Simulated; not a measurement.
Method: DFT PBE, scalar-relativistic, plane waves, PAW. Settings: cutoff 420 eV, Γ-centred meshes spaced at most about 0.3 Å⁻¹, and about 0.25 Å⁻¹ or finer for metals (2π included), Gaussian smearing. No spin polarisation.

All energies are static (0 K, no zero-point motion).

Two forms of Mg₃Co₂C were relaxed alike.

1. Space group P4/mmm (No. 123), tetragonal, a = 3.664 Å, c = 7.116 Å. Mg on a site of symmetry 4mm is surrounded by 4 Co at 2.61 Å and 4 Mg at 3.10 Å; around Mg on a site of symmetry 4/mmm lie 8 Mg at 3.10 Å and 2 C at 3.56 Å; around Co lie 2 C at 1.83 Å, 4 Co at 2.59 Å and 4 Mg at 2.61 Å; C has 4 Co at 1.83 Å, 8 Mg at 3.19 Å and 2 Mg at 3.56 Å.

2. Space group Pmma (No. 51), orthorhombic, a = 7.487 Å, b = 3.623 Å, c = 6.640 Å. Mg on a site of symmetry m has 3 Co at 2.57–2.63 Å, 1 Co at 2.79 Å, 4 Mg at 2.91–3.05 Å and 2 C at 2.95 Å; Mg on a site of symmetry mm2 has 1 C at 2.43 Å, 2 Co at 2.79 Å and 4 Mg at 2.97 Å; around Co on a site of symmetry mm2 lie 2 C at 1.84 Å, 2 Mg at 2.57 Å, 4 Co at 2.62 Å and 4 Mg at 2.79 Å; around Co on a site of symmetry 2/m lie 2 C at 1.87 Å, 4 Co at 2.62 Å and 4 Mg at 2.63 Å; C is surrounded by 4 Co at 1.84–1.87 Å, 1 Mg at 2.43 Å and 4 Mg at 2.95 Å.

Task: Which would you expect to be lower, and how large is the difference?

Result: Cell 2 is lower, by 75 meV/atom. Cell 1 has space group P4/mmm (No. 123), 15.9 Å³/atom and no gap on its mesh; cell 2 has space group Pmma (No. 51), 15.0 Å³/atom and no gap. Counting Co or Mg atoms around C (for each partner element, those within 1.25 times its shortest distance or 1.15 times the sum of covalent radii, where it is the nearest in units of that sum or under 1.3; a plus sign parts groups by distance over the sum of covalent radii), cell 1 has C 4 and cell 2 has C 4+1+4. The denser one is the lower, and pressure would at first widen the difference. Even the lower one lies +0.03 eV/atom against the reference forms of the elements (uncorrected), so neither is stable at this level. Origin: cell 1 and cell 2, each invented, then shaken at random and relaxed again.

A magnetic state wasn't ruled out in cells without spin, among them P4/mmm, Pmma. Cells relaxed within their symmetry can be saddle points.
